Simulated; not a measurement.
Cu Kα1 powder pattern (kinematic, no thermal factors).
2θ (°) (relative intensity): 15.14 (64), 28.19 (100), 30.55 (71), 42.05 (65), 46.56 (3), 49.89 (45), 52.44 (12), 58.29 (12), 59.64 (48), 63.60 (6), 67.24 (15), 70.62 (4), 70.97 (12), 80.22 (9), 84.90 (15), 88.22 (14)

The pattern is computed from a structure relaxed with DFT PBE, scalar-relativistic, plane waves, PAW. Collinear spin, ending at 2.9 μB a primitive cell. Its elements are Fe, K, O.

**Question.** Give the structure.

**Answer.** KFeO2.
Space group P6/mmm (No. 191). a = 3.653 Å, b = 3.653 Å, c = 5.847 Å, α = 90.00°, β = 90.00°, γ = 120.00°
```json
{"atom": "K", "site": "1b", "symmetry": "6/mmm", "x": "0.0000", "y": "0.0000", "z": "0.5000"}
{"atom": "Fe", "site": "1a", "symmetry": "6/mmm", "x": "0.0000", "y": "0.0000", "z": "0.0000"}
{"atom": "O", "site": "2c", "symmetry": "-6m2", "x": "0.3333", "y": "0.6667", "z": "0.0000"}
```

A pattern alone doesn't exclude other cells with like lines; this is the one computed.

Another cell of KFeO2 relaxed alike, in Pmmm, lies 1.10 eV/atom lower, so this cell isn't the stable form at this level.

The structure comes from a generated guess; another structure or a mixture of phases may lie lower.

Run times: 3 of the runs behind this (inputs of 4 atoms) needed 72 s to 7.5 min of wall time each, on one thread of Intel Xeon Platinum 8259CL (Skylake/Cascade Lake). Launch command: `dft run input.yaml --threads 1 --pin off --max-ram 2560MiB --backend cpu --events-out ev --progress --plain --runs-dir out`. The hosts were shared, and the program was a development build.
